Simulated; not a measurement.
# In3GaN4: the band gap up the ladder of functionals

The task here is to estimate one member of a computed series from the others.

The runs shown are made with an electronic-structure code. PAW datasets, plane waves. The cell comes from a prototype generator: it can be a known phase or a hypothetical one. Spin polarisation is off.

### Starting point

The cell was relaxed beforehand with r2SCAN.

It is monoclinic, Cm (No. 8); conventional cell a = 12.681 Å, b = 3.450 Å, c = 5.993 Å, β = 117.9°, 14.48 Å³ an atom. Near Ga stand 4 N at 1.97–2.04 Å; near In stand 4 N at 2.11–2.18 Å; near N stand 1 Ga at 1.97 Å and 3 In at 2.14–2.16 Å; near N stand 1 Ga at 1.97 Å and 3 In at 2.16–2.18 Å; near In stand 4 N at 2.13–2.20 Å.

As a file:

```cif
data_structure
_symmetry_space_group_name_H-M 'Cm'
_symmetry_Int_Tables_number 8
_cell_length_a 12.6813
_cell_length_b 3.4495
_cell_length_c 5.9930
_cell_angle_alpha 90.000
_cell_angle_beta 117.938
_cell_angle_gamma 90.000
_cell_volume 231.60
loop_
_atom_site_label
_atom_site_type_symbol
_atom_site_symmetry_multiplicity
_atom_site_Wyckoff_symbol
_atom_site_fract_x
_atom_site_fract_y
_atom_site_fract_z
_atom_site_occupancy
Ga1 Ga 2 a 0.50053 0.50000 0.33870 1
In1 In 2 a 0.74365 0.00000 0.41050 1
N1 N 2 a 0.67623 0.50000 0.51450 1
N2 N 2 a 0.93760 0.00000 0.58355 1
In2 In 2 a 0.99894 0.50000 0.82794 1
In3 In 2 a 0.75483 0.50000 0.92118 1
N3 N 2 a 0.68863 0.00000 0.01872 1
N4 N 2 a 0.94958 0.50000 0.13490 1
```

The first run:

The input, input.yaml:

```yaml
crystal:
  lattice:
    - [6.3649037016, -1.7247556486, -0.0309606653]
    - [6.3649037016, 1.7247556486, -0.0309606653]
    - [-2.8199510653, 0.0, 5.2880382435]
  atoms:
    - { symbol: Ga, position: [0.9994667936, 0.9994667936, 0.3376306629] }
    - { symbol: In, position: [0.2563521855, 0.2563521855, 0.9232070377] }
    - { symbol: "N", position: [0.8237710758, 0.8237710758, 0.1620459516] }
    - { symbol: "N", position: [0.0624000215, 0.0624000215, 0.7083538536] }
    - { symbol: In, position: [0.5010567886, 0.5010567886, 0.8300544729] }
    - { symbol: In, position: [0.7451719757, 0.7451719757, 0.4115251689] }
    - { symbol: "N", position: [0.3113656827, 0.3113656827, 0.6414512909] }
    - { symbol: "N", position: [0.5504154767, 0.5504154767, 0.2357315615] }
kpoints:
  mp_grid: { grid: [8, 8, 6] }
  band_path:
    path:
      - [[0.0, 0.0, 0.0], [0.2737006315487, -0.2737006315487, 1.186034742847e-17]]
      - [[0.7262993684513, 0.2737006315487, -8.961843365083e-18], [0.5, 0.5, -8.961843365083e-18], [0.0, 0.0, 0.0], [-2.399445803151e-17, -2.333665832419e-17, 0.5], [0.249795824311, -0.249795824311, 0.5]]
      - [[-0.249795824311, -0.750204175689, 0.5], [-0.5, -0.5, 0.5], [0.0, 0.0, 0.0]]
      - [[-4.084055338756e-17, -0.5, 0.5], [0.0, 0.0, 0.0], [0.5, 2.914487780678e-17, 1.887865441622e-17]]
    npoints: 10
hamiltonian:
  xc: pbe
scf:
  occupations: { method: fermi_dirac, width: 0.02 }
  n_extra_bands: 6
output:
  forces: true
  stress: true
  eigenvalues: true
```

Started as:

```sh
$ dft run input.yaml --threads 4 --pin off --max-ram 6451MiB --backend cpu --events-out ev --progress --plain --runs-dir out
```

Among the steps run: PBE band path; r2SCAN; HSE06 at the same geometry; Single point with PBE+SOC.

One table of the session follows, with a row left open; its other results are not shown here.

```
  level  gap (eV)
    PBE      0.04
 r2SCAN      0.33
  HSE06         ?
PBE+SOC      0.04
```

**Question.** Estimate the row for HSE06.

**Answer.** gap (eV): 1.03. In the column «gap (eV)» it is the highest.

Meshes: PBE 8×8×6, r2SCAN 8×8×6, HSE06 4×4×4, PBE+SOC 8×8×6

PBE reaches 4 % of the HSE06 value, and r2SCAN 32 %.

Caveats from the session: Warnings in the runs' records: stress scf threshold loose, stress exchange threshold loose.

Time and hardware: 4 timed runs behind this (inputs of 8 atoms) took 23 s to 2.9 min of wall time each, on 4 threads of Arm Neoverse V1. For example: PBE band structure, 23 s; r2SCAN single point, 44 s; HSE06 single point, 2.9 min. Each time covers all that its run computed. The hosts were shared, so the times are rough. The program was a development build.
